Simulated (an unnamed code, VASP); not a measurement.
# Two plane-wave programs on Mg

The input INCAR:

```
  ALGO = Normal
  EDIFF = 1E-6
  EDIFFG = -0.005
  ENCUT = 600
  GGA = PE
  IBRION = 2
  ISIF = 3
  ISMEAR = -1
  LASPH = True
  LCHARG = False
  LREAL = False
  LWAVE = False
  NELM = 60
  NSW = 100
  PREC = Accurate
  SIGMA = 0.05
```

The input KPOINTS:

```
k-points
0
Gamma
  13 13 13
```

Contents of POSCAR:

```
Mg
1.0
   -1.7463618219      1.7463618219      1.7463618219
    1.7463618219     -1.7463618219      1.7463618219
    1.7463618219      1.7463618219     -1.7463618219
Mg
1
Direct
    0.0000000000      0.0000000000      0.0000000000
```

Input for the unnamed code:

```yaml
crystal:
  lattice:
    - [-1.7463618219, 1.7463618219, 1.7463618219]
    - [1.7463618219, -1.7463618219, 1.7463618219]
    - [1.7463618219, 1.7463618219, -1.7463618219]
  atoms:
    - { symbol: Mg, position: [0.0, 0.0, 0.0] }
kpoints:
  mp_grid: { grid: [13, 13, 13] }
scf:
  occupations: { method: fermi_dirac, width: 0.05 }
hamiltonian:
  xc: pbe
  pseudopotentials: { kind: paw }
output:
  forces: true
  stress: true
relax:
  f_tol: 0.005
  max_steps: 80
  cell: {}
```

Alike in both runs: task relaxation of cell and atoms; functional PBE; k mesh 13 × 13 × 13; occupations fermi-dirac, width 0.05 eV; no spin polarisation.

```csv
,VASP,unnamed code
version,VASP 6.6.1,unnamed code
potentials or method,"VASP PAW PBE potentials, release 64 (Mg)","PAW with the unnamed code's default frozen-core files, scalar-relativistic"
plane-wave cutoff (eV),600,420
valence electrons in the cell,2,10
```

```csv
,VASP,unnamed code,unnamed code less VASP
relaxed volume (Å³/atom),22.93,23.01,+0.083
relaxed cell length with the largest relative difference (Å),3.100,3.104,+0.0038
energy change over the relaxation (meV/atom),-14,-16,-1.3
```

The two sets of potentials don't hold the same shells in valence.
